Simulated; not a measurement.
Al₄SbP₃ as one 8-atom ordering (P-4m2) on the zincblende lattice at its r2SCAN geometry, run in a PAW code at 2 levels of theory. Spin-unpolarised throughout. Whether this structure exists isn't addressed.

The HSE06 input:
```yaml
crystal:
  lattice:
    - [3.9969990129, 0.0, 0.0]
    - [0.0, 3.9969990129, 0.0]
    - [0.0, 0.0, 11.2827857269]
  atoms:
    - { symbol: P, position: [0.0, 0.0, 0.2350240479] }
    - { symbol: Al, position: [0.0, 0.5, 0.1173674909] }
    - { symbol: P, position: [0.5, 0.5, 0.0] }
    - { symbol: Al, position: [0.5, 0.0, 0.8826325091] }
    - { symbol: P, position: [0.0, 0.0, 0.7649759521] }
    - { symbol: Al, position: [0.0, 0.5, 0.6470439388] }
    - { symbol: Sb, position: [0.5, 0.5, 0.5] }
    - { symbol: Al, position: [0.5, 0.0, 0.3529560612] }
kpoints:
  mp_grid: { grid: [4, 4, 2] }
  band_path:
    path:
      - [0.0, 0.0, 0.0]
      - [0.0, 0.5, 0.0]
      - [0.5, 0.5, 0.0]
      - [0.0, 0.0, 0.5]
      - [0.0, 0.5, 0.5]
      - [0.5, 0.5, 0.5]
    npoints: 1
hamiltonian:
  xc: hse06
scf:
  occupations: { method: fixed }
  n_extra_bands: 6
output:
  forces: true
  stress: true
  eigenvalues: true
  write_density: true
  write_potential: true
  elf: true
  volumetric_format: npy
```

Main results, then, where recorded, the levels near the gap in eV from the Fermi energy (columns number the bands from 0), one row a point of the path (Γ, X, M, Z, R, A):
```
Crystal: 8 atoms, lattice volume = 180.254 Å³
Symmetry: 8 space group operations
Space group: P-4m2 (ITA 115)
```
```
Basis set: ecut = 420 eV, 3541 PW (Γ)
Bands: 27, of which v1, the nominal top of the filled ones, is band 21 counted from 1 (20 counted from 0)
k-points: 12 of 32
Exchange kernel: α = 0.2500, screened, ω = 0.2079 Å⁻¹, Wigner–Seitz truncation, v(0) = 1038.6415 eV·Å³, q-mesh 4×4×2
hybrid outer 1: dexx = +1.351e-2 eV, tail = 2.72e-5 eV
hybrid outer 2: dexx = +6.433e-7 eV, tail = 9.16e-9 eV, Δε = 1.16e-3 eV, ΔF = 1.53e-3 eV/Å
Free energy (F): -10912.936619 eV
Fermi energy:    5.566317 eV
--- Forces (eV/Å), atoms counted from 1 ---
  atom   1  P       0.00000      0.00000    -0.00157
  atom   2  Al      0.00000      0.00000      0.00059
  atom   3  P       0.00000      0.00000      0.00000
  atom   4  Al      0.00000      0.00000    -0.00059
  atom   5  P       0.00000      0.00000      0.00157
  atom   6  Al      0.00000      0.00000    -0.01937
  atom   7  Sb      0.00000      0.00000      0.00000
  atom   8  Al      0.00000      0.00000      0.01937
--- Stress (GPa, compression-positive) ---
        0.111287       0.000000       0.000000
        0.000000       0.111287       0.000000
        0.000000       0.000000      -0.482710
  P = ⅓ Tr σ = -0.0867 GPa (-0.867 kbar)
```
```tsv
band_16	band_17	band_18	band_19	band_20	band_21	band_22	band_23
-1.807	-1.807	-0.652	-0.117	-0.117	1.394	2.030	2.411
-2.078	-2.019	-1.531	-1.446	0.000	2.250	2.527	3.319
-3.671	-3.091	-2.871	-2.871	-2.628	1.297	1.749	2.288
-1.847	-1.574	-1.574	-0.276	-0.276	1.597	1.844	2.561
-2.413	-2.078	-2.078	-2.029	-0.004	2.958	3.068	3.076
-3.500	-3.282	-3.258	-3.258	-2.907	2.395	2.584	2.623
```

The HSE06 gap is indirect, 1.30 eV (X to M), below the direct gap of 1.51 eV at Γ.

**Question.** Another run on the same cell gave
```
Basis set: ecut = 420 eV, 3541 PW (Γ)
Bands: 27, of which v1, the nominal top of the filled ones, is band 21 counted from 1 (20 counted from 0)
k-points: 12 of 32
hybrid outer 1: dexx = +2.272e-2 eV, tail = 4.07e-5 eV
hybrid outer 2: dexx = +3.027e-6 eV, tail = 1.21e-8 eV, Δε = 1.45e-3 eV, ΔF = 2.11e-3 eV/Å
Free energy (F): -10913.343612 eV
Fermi energy:    5.216079 eV
--- Forces (eV/Å), atoms counted from 1 ---
  atom   1  P       0.00000      0.00000    -0.00270
  atom   2  Al      0.00000      0.00000      0.00046
  atom   3  P       0.00000      0.00000      0.00000
  atom   4  Al      0.00000      0.00000    -0.00046
  atom   5  P       0.00000      0.00000      0.00270
  atom   6  Al      0.00000      0.00000    -0.01929
  atom   7  Sb      0.00000      0.00000      0.00000
  atom   8  Al      0.00000      0.00000      0.01929
--- Stress (GPa, compression-positive) ---
       -0.011026       0.000000       0.000000
        0.000000      -0.011026       0.000000
        0.000000       0.000000      -0.579766
  P = ⅓ Tr σ = -0.2006 GPa (-2.006 kbar)
```
```tsv
band_16	band_17	band_18	band_19	band_20	band_21	band_22	band_23
-1.831	-1.831	-0.640	-0.116	-0.116	2.074	2.720	3.095
-2.101	-2.039	-1.538	-1.449	0.000	2.926	3.209	4.021
-3.726	-3.123	-2.899	-2.899	-2.646	1.964	2.420	2.968
-1.857	-1.591	-1.591	-0.280	-0.280	2.280	2.528	3.252
-2.434	-2.100	-2.100	-2.050	-0.004	3.651	3.762	3.772
-3.544	-3.321	-3.299	-3.299	-2.935	3.081	3.273	3.312
```
Which level of theory gave it?

**Answer.** It is PBE0, judged by the exchange loop and the size of the gap (a near hybrid could fit too), on 4×4×2; the blocks that differ from the first input, but for the band path:
```yaml
hamiltonian:
  xc: pbe0
```
PBE0 gives an indirect gap of 1.96 eV, from X to M; the least direct gap is 2.19 eV at Γ. With the atoms held, the mean pressure is -0.2 GPa (compression positive). The stress of a hybrid is loosely converged here.

Totals of different functionals can't be compared.

Spin-orbit coupling is left out, which matters wherever the heavy atoms make up the band edges.

The meshes of the hybrids are coarse, so their gaps aren't converged to the digits shown.

Wall times with 8 atoms in the input: PBE band structure, 9.1 s; PBE relaxation, 17 s; r2SCAN relaxation, 22 s; HSE06 single point, 71 s; PBE0 single point, 71 s. They ran on 4 threads of Arm Neoverse V1. Launch command: `dft run input.yaml --threads 4 --pin off --max-ram 6451MiB --backend cpu --events-out ev --progress --plain --runs-dir out`. This isn't a like-for-like benchmark. The hosts were shared, and the program was a development build.
